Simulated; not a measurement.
B4Sb3P, ordered on the zincblende lattice with 8 atoms a cell, 8 atoms and 62 valence electrons in a cell of about 131 Å³, was run 7 times in a PAW code, each time on 4 threads of Intel(R) Xeon(R) Processor @ 2.50GHz (Skylake/Cascade Lake), with other jobs on the host. The times are single readings and vary with the host's load.

```csv
run,k mesh,irreducible k,cutoff (eV),plane waves,bands,SCF iterations,wall time,peak host memory (GiB)
"relaxation, PBE",6×6×2,20,420,2571,39,33,32 s,0.5
"relaxation, r2SCAN",6×6×2,20,500,3341,39,27,53 s,0.68
"bands, PBE",8×8×4,45,420,2535,37,7,19 s,0.65
"single point, r2SCAN",8×8×4,45,500,3341,37,7,28 s,0.73
"single point, HSE06",4×4×2,12,420,2535,37,18,3.4 min,1.8
"single point, PBE+SOC",8×8×4,45,420,2535,74,9,71 s,1.5
"single point, PBE0",4×4×2,12,420,2535,37,19,2.3 min,1.8
```

The slowest run (single point, HSE06) took about 11 times as long as the quickest (bands, PBE).

Only the levels marked +SOC include spin-orbit coupling.

Small gaps with spin-orbit coupling can be splittings of inverted bands, not the fundamental gap; semilocal functionals often invert bands that the real crystal keeps in order.
